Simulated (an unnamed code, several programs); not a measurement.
Sr2SeO as one 4-atom ordering (P4/mmm) on the rocksalt lattice, relaxed with PBE in the unnamed code (plane waves, PAW): the symmetry is P4/mmm (No. 123, tetragonal); a = 4.151 Å, c = 5.880 Å in the conventional setting, 25.32 Å³ an atom. O is surrounded by 6 Sr at 2.93–2.94 Å; Sr is surrounded by 4 Se at 2.93 Å and 2 O at 2.94 Å; Se is surrounded by 6 Sr at 2.93–2.94 Å; Sr is surrounded by 4 O at 2.93 Å and 2 Se at 2.94 Å. The cell was then scaled with its shape and fractional coordinates held, which makes it stiffer than a relaxed compression. Note: simulated data, non-magnetic, for a generated structure that need not be the stable one.

| V (Å³/atom) | E (meV/atom) |
| --- | --- |
| 23.803 | 16.34 |
| 25.322 | 0.00 |
| 26.082 | 3.44 |
| 26.841 | 13.12 |

**Question.** Pass a cubic E = c₀ + c₁u + c₂u² + c₃u³, with u = V − 25.512 Å³, through these points.

**Answer.** c₀ = 0.21, c₁ = +2.300, c₂ = 6.142, c₃ = -0.4246 (meV and Å³).

**Question.** Where is the minimum, and what bulk modulus follows?

**Answer.** dE/du = 0 at u = -0.184, so V₀ = 25.33 Å³. B = V₀ d²E/dV² = 25.33 × (2c₂ + 6c₃u) = 25.33 × 12.752 = 323 meV/Å³, and 1 meV/Å³ is 0.16022 GPa: 52 GPa. A third-order Birch-Murnaghan fit to all five points gives 25.33 Å³ and 51 GPa.

**Question.** Predict the energy and the pressure at the withheld volume, 24.562 Å³.

**Answer.** With u = -0.950: E ≈ 3.93 meV and P = −dE/dV ≈ +1.69 GPa. The run gives 3.90 meV and, from its stress, +1.67 GPa.

Timing: 5 of the runs behind this (PBE single point; inputs of 4 atoms) took 1.8 to 2.1 s of wall time each (median 1.9 s), on 2 threads of Arm Neoverse V2. Launch command: `dft run input.yaml --threads 2 --pin off --max-ram 2764MiB --backend cpu --events-out ev --progress --plain --runs-dir out`. The hosts were shared, and the unnamed code was a development build.
